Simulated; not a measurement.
input.yaml

```yaml
crystal:
  lattice:
    - [-1.3943785207, 1.3943785207, 1.3943785207]
    - [1.3943785207, -1.3943785207, 1.3943785207]
    - [1.3943785207, 1.3943785207, -1.3943785207]
  atoms:
    - { symbol: Co, position: [0.0, 0.0, 0.0] }
hamiltonian:
  xc: rpbe
  pseudopotentials:
    kind: paw
    paw:
      Co: "pseudopotentials/Co.paw"
basis:
  ecutwfc: 420
  fft_grid_basis: typed
kpoints:
  mp_grid: { grid: [26, 26, 26], shift: [0, 0, 0] }
magnetization:
  spin_polarized: false
scf:
  occupations: { method: fermi_dirac, width: 0.1 }
```

and its output:

```
Engine: dft, aarch64-unknown-linux-gnu
Pseudopotentials: kind: paw
Pseudopotential: Co, paw, valence charge 17, recommended cutoff 420 eV (normal) 
Functional definition: RPBE
  parameter kappa = 0.804
  parameter beta = 0.06672455060314922
  exchange = rpbe_x(kappa = kappa, mu = beta*pi^2/3)
  correlation = pbe_c(beta = beta)
Crystal: 1 atoms, lattice volume = 10.844 Å³
Basis set: ecut = 420 eV, 201 PW (Γ)
Bands: 13, of which v1, the nominal top of the filled ones, is band 9 counted from 1 (8 counted from 0)
Symmetry: 48 space group operations
Space group: Im-3m (ITA 229), of the structure as read, at distance tolerance 2.2e-5 Å
k-points: 511 of 17576
Non-local potential: Co, projectors of the file, l = 0: 3, l = 1: 2, l = 2: 3, l = 3: 1
PAW form: soft (Blöchl's): semilocal exchange-correlation on the pseudo side does not see the compensation charge
PAW frozen core: Co, regenerated for the run's functional, and the local potential with it (the file was generated under x = pbe(κ = 0.804, μ = 0.2195149727645171), c = pbe(β = 0.06672455060314922))
PAW one-centre angular grid: Co, 590 points (default); XC on 64 Gauss nodes
Initial density: superposition of atomic densities (neutral atoms: chi_scale 0, normalization atom), corrected by the library's trained network
Initial wavefunctions: pseudopotential atomic-orbital guess
Functional: x = rpbe, c = pbe(β = 0.06672455060314922)
SCF iter   1: F=—  HF=-5130.624267 eV  |F-HF|=—  |Δ(HF+E_count)|=         —  Δρ=8.22e-3  dr2=3.30e-3  ethr=1.77e-3  ⟨swp⟩=5.1  Hψ=33106  notcnv=0
SCF iter   2: F=—  HF=-5130.623815 eV  |F-HF|=—  |Δ(HF+E_count)|=   4.52e-4  Δρ=1.63e-3  dr2=6.60e-5  ethr=1.94e-5  ⟨swp⟩=1.2  Hψ=11517  notcnv=0
SCF iter   3: F=—  HF=-5130.623826 eV  |F-HF|=—  |Δ(HF+E_count)|=   1.12e-5  Δρ=5.76e-4  dr2=6.08e-6  ethr=3.88e-7  ⟨swp⟩=2.2  Hψ=10262  notcnv=0
iter 4 did not close the SCF: its close was put off for the readings that it lacked (scf_convergence_deferred on its scf_iter line)
SCF iter   4: F=-5130.623830 eV  HF=-5130.623830 eV  |F-HF|=6.40e-9  |Δ(HF+E_count)|=   3.65e-6  Δρ=3.00e-5  dr2=3.29e-8  ethr=3.58e-8  ⟨swp⟩=2.1  Hψ=8806  notcnv=0
iter 5 did not close the SCF: its close was put off for the readings that it lacked (scf_convergence_deferred on its scf_iter line)
SCF iter   5: F=-5130.623830 eV  HF=-5130.623830 eV  |F-HF|=8.40e-10  |Δ(HF+E_count)|=   1.13e-8  Δρ=5.36e-6  dr2=1.11e-9  ethr=1.94e-10  ⟨swp⟩=2.0  Hψ=11068  notcnv=0
SCF iter   6: F=-5130.623830 eV  HF=-5130.623830 eV  |F-HF|=2.46e-11  |Δ(HF+E_count)|=  6.00e-11  Δρ=1.08e-6  dr2=3.71e-11  ethr=6.53e-12  ⟨swp⟩=1.0  Hψ=17913  notcnv=0
SCF 1 converged in 6 iterations: F = -5130.623830 eV  dr2 = 3.71e-11
SCF converged after 6 iterations
Free energy (F): -5130.623830 eV
Harris-Foulkes:  -5130.623830 eV  (|F-HF|=2.46e-11)
Internal energy: -5130.508641 eV  (E = F + TS)
E sigma→0 (E₀):  -5130.566236 eV
Entropy (-TS):   -0.115189 eV (-115.189 meV/atom)
Fermi energy:    18.669059 eV
--- Per-component energies (eV) ---
  E_band       = -241.104550
  E_kinetic    = 453.888450
  E_local      = -2832.107760  (includes V_loc(G=0)·N_el)
  E_nonlocal   = 453.702853
  E_hartree    = 1188.364899
  E_xc         = -159.096233
  E_vxc        = -204.999895  (∫ρ·V_xc dr)
  E_paw        = -1519.907962  (= ΣΔE_a)
  E_vpaw       = -488.318461  (= ΣTr[D̂ρ^β])
  E_aug_tail   = 0.000078  (compensation charges beyond the density's cutoff)
  E_ewald      = -2715.306646
  E_core_change = -0.046320  (= ΣΔE_core)
  E_smearing   = -0.115189  (= −TS)
  E_closure    = -0.000000  (closes the sum)
  Σ components = -5130.623830   (vs F -5130.623830, Δ=0.00e0)
```

Command:

```sh
dft run input.yaml --threads 2 --pin off --max-ram 5120MiB --backend cpu --events-out ev --progress --plain --runs-dir out
```

On 2 threads of Arm Neoverse V1 (shared host) this took about 2.2 s of wall time and 4.2 s of CPU time.
